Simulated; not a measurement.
Relaxing arsenic (A15)

All numbers below come from DFT, revPBE, plane waves (420 eV) with PAW, scalar-relativistic. The PAW files were generated under PBE, with cores re-solved for the functional.

k-point mesh 5×5×5, Fermi-Dirac smearing 0.1 eV, no spin polarisation. Cell and atoms relax.

Starting structure:

```xyz
8
Lattice="5.2705 0.0000 0.0000 0.0000 5.2705 0.0000 0.0000 0.0000 5.2705" Properties=species:S:1:pos:R:3 pbc="T T T"
As    0.0000    0.0000    0.0000
As    2.6353    2.6353    2.6353
As    1.3176    0.0000    2.6353
As    3.9529    0.0000    2.6353
As    2.6353    1.3176    0.0000
As    2.6353    3.9529    0.0000
As    0.0000    2.6353    1.3176
As    0.0000    2.6353    3.9529
```

Q: The pressure at the start is 7.7 GPa. By how much does the volume change?

A: From 18.30 to 19.97 Å³ per atom, 9.1 %. The final cell has a = 5.426 Å.

Q: How much energy does the relaxation gain?

A: 37.3 meV per atom.

The revPBE relaxation behind this (8 atoms in its input) took 6.5 s on 4 threads of Arm Neoverse V2, with a peak memory of 0.6 GiB. The host was shared with other jobs. The program was a development build.
